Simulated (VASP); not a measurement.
Write the native input for VASP 6.6.1 that does the following.

- Task: single point
- Functional: r2SCAN
- Potentials or basis: VASP PAW PBE potentials, release 64 (Ag, I)
- Cutoff: 520 eV
- k mesh: 6 × 6 × 6
- Occupations: gaussian, width 0.01 eV
- Spin: no spin polarisation
- Dipole correction: no
- Further INCAR settings: ALGO = Normal; EDIFF = 1e-06; NBANDS = 16

Crystal: AgI.

```xyz
2
Lattice="0.0000 3.2458 3.2458 3.2458 0.0000 3.2458 3.2458 3.2458 0.0000" Properties=species:S:1:pos:R:3 pbc="T T T"
Ag    0.0000    0.0000    0.0000
I     1.6229    1.6229    1.6229
```

The cell was built by a generator and needn't be a form met in nature.

The cell isn't the ideal one: hydrostatic strain -1.3%.

These files were run (other wordings do the same):

POSCAR

```
AgI
1.0
    0.0000000000      3.2458234506      3.2458234506
    3.2458234506      0.0000000000      3.2458234506
    3.2458234506      3.2458234506      0.0000000000
Ag I
1 1
Direct
    0.0000000000      0.0000000000      0.0000000000
    0.2500000000      0.2500000000      0.2500000000
```

INCAR.step1

```
SYSTEM = AgI
PREC = Accurate
ENCUT = 520
ISMEAR = 0
SIGMA = 0.01
LREAL = .False.
LASPH = .True.
NELM = 100
NBANDS = 16
GGA = PE
ALGO = Normal
EDIFF = 1E-4
LWAVE = .True.
LCHARG = .False.
```

INCAR.step2

```
SYSTEM = AgI
PREC = Accurate
ENCUT = 520
EDIFF = 1E-6
ISMEAR = 0
SIGMA = 0.01
LREAL = .False.
LASPH = .True.
NELM = 100
ALGO = Normal
ISIF = 2
LWAVE = .False.
LCHARG = .True.
METAGGA = R2SCAN
LMIXTAU = .True.
LELF = .True.
LVHAR = .True.
NBANDS = 16
ISTART = 1
```

KPOINTS

```
regular mesh
0
Gamma
  6 6 6
  0 0 0
```

Potentials or basis: VASP PAW PBE potentials, release 64 (Ag, I).

The run is started by

```console
$ cat potpaw_PBE.64/Ag/POTCAR potpaw_PBE.64/I/POTCAR > POTCAR
$ cp INCAR.step1 INCAR
$ mpirun -np 1 vasp_std > vasp.out
$ cp INCAR.step2 INCAR
$ mpirun -np 1 vasp_std > vasp.out
```

Results of the run:

```yaml
Pressure: 1.1 GPa
Band_gap_on_the_k_mesh: 1.79 eV, direct
```

Caveat: the PAW data sets were made with another functional, which shifts forces and pressure a little; spin-orbit coupling is left out, which moves the levels of the heavy elements.

Run time: 32 s on 1 thread of Intel(R) Xeon(R) 6975P-C (Granite Rapids) (shared host), peak memory 0.22 GiB.
